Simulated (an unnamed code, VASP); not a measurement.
# C (start site: C_i (6-fold void)): VASP beside the unnamed code

Wanted: the spread between two codes on one cell, functional and k mesh. The cell is taken from a series of runs on this material, whose earlier steps may have relaxed, scaled, displaced or heated it; both programs get it as it stands.

Program: the unnamed code. Level of theory: plane waves, with VASP 6.6.1 beside it; PBEsol. Results are calculated unless marked as measured.

**1. The structure**

The cell holds 129 atoms: 129 C. Cell: a = 10.052 Å, b = 10.052 Å, c = 10.052 Å, α = 60.0°, β = 60.0°, γ = 60.0°. It derives from C (C (Fd-3m)). Nearest the centre at fractional (0.531, 0.156, 0.656): C129 at 0.92 Å, C77 at 1.46 Å, C79 at 1.49 Å, C72 at 1.54 Å, C71 at 1.55 Å, C70 at 1.57 Å, C78 at 2.06 Å, C103 at 2.27 Å. The cell carries charge −1.

**2. The unnamed code: single point, PBEsol**

The unnamed code runs on its default PAW (the set named soft_2) files.

A single point takes one fixed geometry, so differences don't come from the geometry; what else differs is listed under the comparison.

Input file input.yaml:

```yaml
crystal:
  checkpoint: "../qm1_M1.relax.run"
  host: checkpoint
total_charge: -1
basis:
  ecutwfc: 420
  xc_grid: 2
hamiltonian:
  xc: pbesol
kpoints:
  mp_grid: { grid: [2, 2, 2], shift: [0.5, 0.5, 0.5] }
magnetization:
  spin_polarized: true
  initial_magnetization: 1
  spin_locking: { lock_magnetization: hard }
scf:
  occupations: { method: fermi_dirac, width: 0.01 }
  max_iter: 60
output:
  forces: true
  eigenvalues: true
  charged_corrections:
    epsilon: 5.87
    static_epsilon: 5.87
    defect_position: [0.53125, 0.15625, 0.65625]
  eigenstates: { localisation: true }
  populations: true
  efg: {}
checkpoint:
  read: "../qm1_M1.relax.run"
  write: "../qm1_M1.point.run"
  compress: false
  write_wavefunctions: false
  write_every: 100000
```

Run with:

```bash
$ dft run input.yaml --threads 8 --pin off --max-ram 22609MiB --backend cpu --events-out ev --progress --plain --runs-dir out
```

Numbers of over 12 decimals in the logs are rounded to 6 here.

What it wrote:

```text
crystal.checkpoint: the structure is that of <dir>, a `relax` run, at its step 13: its result, under pbesol at a charge of -1 e; 129 atoms read, 0 with a starting moment; crystal.structure_sha256 for this input is
Engine: dft, aarch64-unknown-linux-gnu
Pseudopotentials: kind: paw
Pseudopotential: C, paw, valence charge 4, recommended cutoff 420 eV (normal), C.paw
Functional definition: PBEsol
  exchange = pbesol_x
  correlation = pbesol_c
Crystal: 129 atoms, lattice volume = 718.125 Å³
Basis set: ecut = 420 eV, 14163 PW (Γ), exchange–correlation on 144×144×144 points (8 copies of the dense FFT grid, shifted against one another)
Bands: 388, of which v1, the nominal top of the filled ones, is band 259 counted from 1 (258 counted from 0)
Symmetry: 1 space group operations
Space group: P1 (ITA 1), of the structure as read, at distance tolerance 9.0e-5 Å
Magnetic group: BNS 1.1 (UNI 1), of the structure as read, at distance tolerance 9.0e-5 Å
k-points: 4 of 8 (time reversal used)
Non-local potential: C, projectors of the file, l = 0: 2, l = 1: 2, l = 2: 1
PAW form: soft (Blöchl's): semilocal exchange-correlation on the pseudo side does not see the compensation charge
PAW frozen core: C, regenerated for the run's functional, and the local potential with it (the file was generated under x = pbe(κ = 0.804, μ = 0.219515), c = pbe(β = 0.066725))
PAW one-centre angular grid: C, 110 points (default); XC on 64 Gauss nodes
Initial density: read from a saved state, or passed on in memory by an earlier SCF of this step, an earlier step, the calling program or the single point that the run made first
Stability of the state it starts from, as read at its close in the collinear treatment: not read negative (Ritz values of 1 − χ₀K, real part plus size of imaginary part, from 1.0 to 1.3, by its mixing steps under no symmetry); read among states of the locked total moment alone; its run was given moments
Starting moments: Σ|m| = 1 μB on 129 of 129 sites; this step starts from the density that it was given
Initial wavefunctions: pseudopotential atomic-orbital guess — the wavefunctions supplied were not used: k-point sampling differs
Functional: x = pbesol(κ = 0.804, μ = 0.123457), c = pbesol(β = 0.046)
iter 1 solved again at ethr=6.56e-6 eV; its pass at ethr=3.10e-3 eV (dr2=3.39e-2 eV) is discarded
SCF iter   1: F=—  HF=-31792.070057 eV  |F-HF|=—  |Δ(HF+E_count)|=         —  Δρ=1.28e-3 (↑1.28e-3 ↓1.26e-3)  dr2=3.05e-2  dr2_m=5.67e-4  M=1.000 μB ∫|m|=1.068 μB  β_m=0.30  ethr=6.56e-6  ⟨swp⟩=9.0  Hψ=21456  notcnv=0  defer=30
preconditioner: auto → Resta (q_TF=auto, 2.583 Å⁻¹)  ε∞=4.4  [insulator: Δε(μ)=0.126 eV  Ē_g=17.055 eV  σ=0.010 eV  W_gap=1.00  n_scr=180 (ndim 8)  ℏωp=31.5 eV  f_vac=0.000  D(μ)=0.11/eV (n_scr^D=0)  ε∞_Penn≈4.4]
spin=Collinear: Resta preconditioning applied to the charge; magnetization (m = ρ↑ − ρ↓) channel mixes plain (no charge-response kernel on spin).
SCF iter   2: F=—  HF=-31792.065668 eV  |F-HF|=—  |Δ(HF+E_count)|=   4.39e-3  Δρ=9.08e-4 (↑8.98e-4 ↓9.08e-4)  dr2=1.32e-2  dr2_m=3.12e-4  M=1.000 μB ∫|m|=1.067 μB  β_m=0.61  ethr=5.90e-6  ⟨swp⟩=2.2  Hψ=3562  notcnv=0  defer=21
SCF iter   3: F=—  HF=-31792.062147 eV  |F-HF|=—  |Δ(HF+E_count)|=   3.52e-3  Δρ=2.26e-4 (↑1.43e-4 ↓2.26e-4)  dr2=6.93e-4  dr2_m=5.38e-5  M=1.000 μB ∫|m|=1.065 μB  β_m=0.64  ethr=2.55e-6  ⟨swp⟩=3.5  Hψ=5608  notcnv=0  defer=55
SCF iter   4: F=—  HF=-31792.062150 eV  |F-HF|=—  |Δ(HF+E_count)|=   3.10e-6  Δρ=1.96e-4 (↑5.47e-5 ↓1.96e-4)  dr2=4.86e-4  dr2_m=4.31e-5  M=1.000 μB ∫|m|=1.065 μB  β_m=0.51  ethr=1.34e-7  ⟨swp⟩=2.8  Hψ=4493  notcnv=0  defer=55
SCF iter   5: F=—  HF=-31792.062085 eV  |F-HF|=—  |Δ(HF+E_count)|=   6.48e-5  Δρ=3.29e-5 (↑2.85e-5 ↓3.29e-5)  dr2=1.13e-5  dr2_m=8.15e-7  M=1.000 μB ∫|m|=1.065 μB  β_m=0.74  ethr=9.40e-8  ⟨swp⟩=2.0  Hψ=2806  notcnv=0  defer=55
SCF iter   6: F=—  HF=-31792.061290 eV  |F-HF|=—  |Δ(HF+E_count)|=   7.95e-4  Δρ=5.11e-6 (↑4.42e-6 ↓5.11e-6)  dr2=3.76e-7  dr2_m=3.28e-8  M=1.000 μB ∫|m|=1.065 μB  β_m=0.77  ethr=2.20e-9  ⟨swp⟩=2.2  Hψ=4349  notcnv=0  defer=55
SCF iter   7: F=—  HF=-31792.061291 eV  |F-HF|=—  |Δ(HF+E_count)|=   1.09e-7  Δρ=4.26e-6 (↑8.57e-7 ↓4.26e-6)  dr2=1.54e-7  dr2_m=3.18e-8  M=1.000 μB ∫|m|=1.065 μB  β_m=0.88  ethr=1.93e-11  ⟨swp⟩=10.6  Hψ=12184  notcnv=0
SCF iter   8: F=—  HF=-31792.061291 eV  |F-HF|=—  |Δ(HF+E_count)|=   7.88e-9  Δρ=2.45e-6 (↑2.30e-7 ↓2.45e-6)  dr2=5.35e-8  dr2_m=1.05e-8  M=1.000 μB ∫|m|=1.065 μB  β_m=0.94  ethr=1.93e-11  ⟨swp⟩=3.5  Hψ=5952  notcnv=0
SCF iter   9: F=—  HF=-31792.061291 eV  |F-HF|=—  |Δ(HF+E_count)|=  9.24e-10  Δρ=9.40e-7 (↑1.03e-7 ↓9.40e-7)  dr2=7.52e-9  dr2_m=1.60e-9  M=1.000 μB ∫|m|=1.065 μB  β_m=0.97  ethr=1.03e-11  ⟨swp⟩=3.1  Hψ=5403  notcnv=0
SCF iter  10: F=-31792.061291 eV  HF=-31792.061291 eV  |F-HF|=3.75e-10  |Δ(HF+E_count)|=  3.64e-12  Δρ=2.65e-7 (↑5.00e-8 ↓2.65e-7)  dr2=6.44e-10  dr2_m=1.24e-10  M=1.000 μB ∫|m|=1.065 μB  ethr=1.45e-12  ⟨swp⟩=2.5  Hψ=5114  notcnv=0
[...]
k-point 3 ↓: bands = [... 255 lower, 12.9942, 13.0481, 16.7282, 16.8781, 17.9598, 18.1857, 18.7532, 18.7721, ... 125 higher]
--- Löwdin populations: 129 sites ---
  site symbol       q [e]    m [muB]
     0      C      3.9929     0.0000
     1      C      3.9925     0.0000
     2      C      3.9927    -0.0001
     3      C      3.9927    -0.0002
     4      C      3.9950     0.0019
     5      C      3.9928     0.0003
     6      C      3.9930     0.0002
     7      C      3.9925     0.0004
     8      C      3.9936    -0.0001
     9      C      3.9910     0.0001
    10      C      3.9935     0.0020
    11      C      3.9943     0.0003
    12      C      3.9940     0.0102
    13      C      3.9916     0.0056
    14      C      3.9933     0.0007
    15      C      3.9902    -0.0002
    16      C      3.9935    -0.0001
    17      C      3.9925    -0.0000
    18      C      3.9926     0.0002
    19      C      3.9926     0.0004
    20      C      3.9932     0.0007
    21      C      3.9918    -0.0002
    22      C      3.9917     0.0001
    23      C      3.9914    -0.0003
[...]
121      C      3.9925     0.0004
   122      C      3.9926     0.0002
   123      C      3.9926    -0.0001
   124      C      3.9936    -0.0002
   125      C      3.9914    -0.0003
   126      C      3.9917     0.0001
   127      C      3.9918    -0.0003
   128      C      4.1643     0.3620
  spilling = 0.003453 (of n_electrons = 517.000000)
```

Run time: 2.8 min. Hardware: 8 threads of Arm Neoverse V2, shared host; peak memory 9.3 GiB.

**3. VASP: single point, PBEsol**

The same cell, functional, mesh and smearing now go to VASP, with its own data sets.

Lines of VASP's logs that name or quote its potential files are left out.

Input file INCAR:

```
SYSTEM = C
PREC = Accurate
ENCUT = 520
EDIFF = 1E-06
NELM = 200
ISMEAR = -1
SIGMA = 0.01
LREAL = Auto
ALGO = Normal
GGA = PS
NELECT = 517
NBANDS = 352
ISPIN = 2
MAGMOM = 0 0 -0 -0 0 0 0 0 -0 0 0 0 0.01 0 0 -0 -0 -0 0 0 0 -0 0 -0 -0 0 -0 0 -0 -0 -0 0 0 0 -0 0 -0 0 0 0 0 -0 -0 0 0.01 0.01 0 0 -0 0 0 0 0 0 -0 0 -0 0 0 0 0 -0 -0 -0 0.01 0 -0 -0 0 0 0 0.01 0 -0 0 0 0.01 0.11 0.01 0 -0 -0 0 0.01 0.01 0 -0 -0 0 0 0.01 0 0 0 -0 -0 0 0 -0 0 -0 0 0 0 -0 -0 -0 0 0.01 0.01 0 -0 0 -0 0 0 0 -0 0 0 0 0 0 -0 -0 -0 0 -0 0.12
LORBIT = 11
LWAVE = .FALSE.
LCHARG = .FALSE.
ISIF = 2
ISYM = 0
NUPDOWN = 1
LASPH = .TRUE.
GGA_COMPAT = .FALSE.
KPAR = 4
```

Input file POSCAR:

```
C
1.0
    0.0000000000      7.1076060000      7.1076060000
    7.1076060000      0.0000000000      7.1076060000
    7.1076060000      7.1076060000      0.0000000000
C
129
Direct
    0.9987922340      0.9983582730      0.0009475148
    0.0610120726      0.0604309772      0.0643859805
[... 2 atom lines left out ...]
    0.9984360479      0.0001552166      0.4998867277
[... 27 atom lines left out ...]
    0.2481584508      0.9967108410      0.0028011433
    0.3102023775      0.0594270356      0.0659338473
[... 3 atom lines left out ...]
    0.3107942374      0.0588322981      0.5641787779
    0.2480541812      0.9967604474      0.7518425481
    0.3095221312      0.0581061887      0.8160983738
    0.2441966039      0.2475731266      0.0056939479
[... 3 atom lines left out ...]
    0.2459506848      0.2468054844      0.5020468282
    0.3059483312      0.3056024629      0.5659489160
    0.2438084367      0.2456403055      0.7551502068
    0.3014999476      0.3076319531      0.8246082965
[... 4 atom lines left out ...]
    0.2541125963      0.4945105235      0.5015004640
    0.3195176756      0.5577275152      0.5623521376
    0.2515153543      0.4959744044      0.7513065036
[... 9 atom lines left out ...]
    0.4980295446      0.9944751029      0.0048156557
    0.5614967872      0.0611898267      0.0628965101
[... 2 atom lines left out ...]
    0.4990563325      0.9927536861      0.5019673715
    0.5590189308      0.0499475702      0.5659455000
    0.4970088350      0.9923229852      0.7549550990
    0.5568789414      0.0543566276      0.8225125775
    0.4989915013      0.2486974685      0.9994718922
[... 1 atom line left out ...]
    0.5000469378      0.2476576840      0.2522913634
    0.5615945187      0.3079047782      0.3206195275
    0.4881419417      0.2288226389      0.5099498826
    0.6075979608      0.3564407360      0.5184473965
    0.4805303692      0.2361698953      0.7727250154
    0.5594562687      0.3101791620      0.8095012370
[... 2 atom lines left out ...]
    0.5006635922      0.4971229016      0.2550451519
[... 1 atom line left out ...]
    0.5091313402      0.5204592148      0.4886724285
[... 1 atom line left out ...]
    0.4997774014      0.4990380525      0.7481578249
[... 8 atom lines left out ...]
    0.5611634316      0.8075431158      0.8159284609
[... 3 atom lines left out ...]
    0.8118689409      0.0614194676      0.3137275008
    0.7473861131      0.0000431446      0.5006541467
    0.8088338076      0.0682238444      0.5601722725
    0.7457441553      0.0027268221      0.7494393236
    0.8106925300      0.0625345553      0.8116403999
[... 2 atom lines left out ...]
    0.7503934244      0.2484296732      0.2524285746
    0.8236514467      0.3138690003      0.3024034994
    0.7714102380      0.2578081165      0.4814654112
    0.8212830081      0.3136779394      0.5581003278
    0.7484759949      0.2492307145      0.7466727427
[... 14 atom lines left out ...]
    0.8126876923      0.8120463227      0.5632586327
    0.7491988176      0.7485899796      0.7508195921
    0.8114176684      0.8136416918      0.8111821381
    0.5169311490      0.2652993001      0.6087959517
```

Input file KPOINTS:

```
Points of the shifted mesh
8
Reciprocal
 0.2500000000  0.2500000000  0.2500000000 1
 0.2500000000  0.2500000000  0.7500000000 1
 0.2500000000  0.7500000000  0.2500000000 1
 0.2500000000  0.7500000000  0.7500000000 1
 0.7500000000  0.2500000000  0.2500000000 1
 0.7500000000  0.2500000000  0.7500000000 1
 0.7500000000  0.7500000000  0.2500000000 1
 0.7500000000  0.7500000000  0.7500000000 1
```

Potentials, in the order of the species: C (PBE family, release 64).

Run with:

```bash
$ mpirun -np 16 vasp_std
```

What it wrote:

```text
[banner, memory and clock lines left out]
running   16 mpi-ranks, on    1 nodes
[...]
|                                                                             |
|           W    W    AA    RRRRR   N    N  II  N    N   GGGG   !!!           |
|           W    W   A  A   R    R  NN   N  II  NN   N  G    G  !!!           |
|           W    W  A    A  R    R  N N  N  II  N N  N  G       !!!           |
|           W WW W  AAAAAA  RRRRR   N  N N  II  N  N N  G  GGG   !            |
|           WW  WW  A    A  R   R   N   NN  II  N   NN  G    G                |
|           W    W  A    A  R    R  N    N  II  N    N   GGGG   !!!           |
|                                                                             |
|     For optimal performance we recommend to set                             |
|       NCORE = 2 up to number-of-cores-per-socket                            |
|     NCORE specifies how many cores store one orbital (NPAR=cpu/NCORE).      |
|     This setting can greatly improve the performance of VASP for DFT.       |
[...]
DAV:   5    -0.126617058727E+04   -0.62928E-01   -0.62819E-01 14096   0.125E+00BRMIX: very serious problems
 the old and the new charge density differ
 old charge density:   516.00000 new  517.00000
BRMIX: very serious problems
 the old and the new charge density differ
 old charge density:   516.00000 new  517.00000
BRMIX: very serious problems
 the old and the new charge density differ
 old charge density:   516.00000 new  517.00000
BRMIX: very serious problems
 the old and the new charge density differ
 old charge density:   516.00000 new  517.00000
    0.468E+01
DAV:   6    -0.122844187147E+04    0.37729E+02   -0.28060E+01 13184   0.103E+01    0.273E+01
DAV:   7    -0.121724917672E+04    0.11193E+02   -0.41491E+01 13496   0.107E+01    0.723E+00
DAV:   8    -0.121712279659E+04    0.12638E+00   -0.47304E+00 13312   0.403E+00    0.396E+00
DAV:   9    -0.121714764928E+04   -0.24853E-01   -0.41432E-01 13608   0.114E+00    0.161E+00
[...]
DAV:  16    -0.121713199261E+04    0.85748E-05   -0.11564E-04 13880   0.158E-02    0.130E-02
DAV:  17    -0.121713199213E+04    0.48659E-06   -0.16026E-05 13424   0.712E-03    0.643E-03
DAV:  18    -0.121713199223E+04   -0.10623E-06   -0.21321E-06  8224   0.261E-03
   1 F= -.12171320E+04 E0= -.12171319E+04  d E =-.135720E-03  mag=     1.0000
```

From OUTCAR (step 3):

```text
 magnetization (x)
# of ion       s       p       d       tot
------------------------------------------
    1       -0.000   0.000   0.000  -0.000
    2        0.000  -0.000   0.000   0.000
    3       -0.000  -0.000   0.000  -0.000
    4        0.000  -0.000   0.000  -0.000
    5        0.000   0.001   0.000   0.001
    6        0.000   0.000   0.000   0.000
[...]
127        0.000   0.000   0.000   0.000
  128       -0.000  -0.000   0.000  -0.000
  129        0.007   0.196   0.000   0.203
--------------------------------------------------
tot          0.072   0.528   0.000   0.600
```

The run ends at a pressure of 11.24 GPa, with forces up to 0.21 eV/Å.

**4. Side by side**

Known differences besides the potentials themselves: VASP starts from the moments at which the unnamed code ended; the cutoff is 420 eV in the unnamed code and 520 eV in VASP (PREC = Accurate, projectors in real space); the unnamed code makes its cores anew for this functional, VASP keeps those of its PBE data sets; site moments are counted in spheres of each program's own size. Total energies have different zeros and are not compared.

Both answers:

```tsv
quantity	unnamed code	VASP	difference
total moment, fixed by the input (μB)	1.00	1.00	0.00
moment on C129 (μB)	0.12	0.20	-0.09
moment on C78 (μB)	0.12	0.20	-0.08
```

Forces on 8 of the 129 atoms, those with the largest forces and the largest differences (eV/Å; atoms numbered as in POSCAR):

```tsv
atom	unnamed code x, y, z	VASP x, y, z
C54	-0.078, 0.018, -0.058	-0.089, 0.025, -0.059
C77	0.221, -0.024, -0.005	0.197, -0.058, 0.004
C78	-0.015, -0.044, 0.093	-0.017, -0.038, 0.142
C79	-0.003, 0.038, -0.030	0.017, 0.079, -0.015
C84	-0.042, -0.077, -0.059	-0.065, -0.081, -0.065
C108	-0.071, 0.012, -0.092	-0.086, -0.010, -0.095
C109	0.083, 0.099, 0.134	0.060, 0.135, 0.121
C129	-0.077, -0.082, -0.120	-0.083, -0.080, -0.166
```

The forces differ by 8.5 meV/Å r.m.s., which is 19.1 % of the r.m.s. force of 0.044 eV/Å (both taken over all components). The cell carries a charge of -1 e against a uniform background, so its pressure also hangs on how the neutralising background is counted, and in a defect's cell a gap may be the spacing between its levels. The total moments and the pattern agree; the site moments differ because the programs count them in spheres of different size.

**5. What came out**

```json
{
 "r.m.s. force difference (single point, PBEsol)": "8.5 meV/Å"
}
```

The r.m.s. force difference is 8.5 meV/Å (single point, PBEsol), within the 12 meV/Å picked in this series as the mark of a large difference. Such differences can come from data sets, numerical settings and the points named under the comparisons, not from the functional's error against experiment.

[Lines on the potential files, build, host, timing and source positions are cut from VASP's logs without a mark.]

[Logs are printed without paths, hosts, clocks, repeated set-up lines and the standing remarks that a program may print on its own settings, such as how far it seeks lower states.]

[Hosts, paths, dates, database ids (printed as entryN), source tags and the programs' standing remarks are cut or masked in the printed files.]

[VASP runs that did not converge can be left out without a line of their own.]
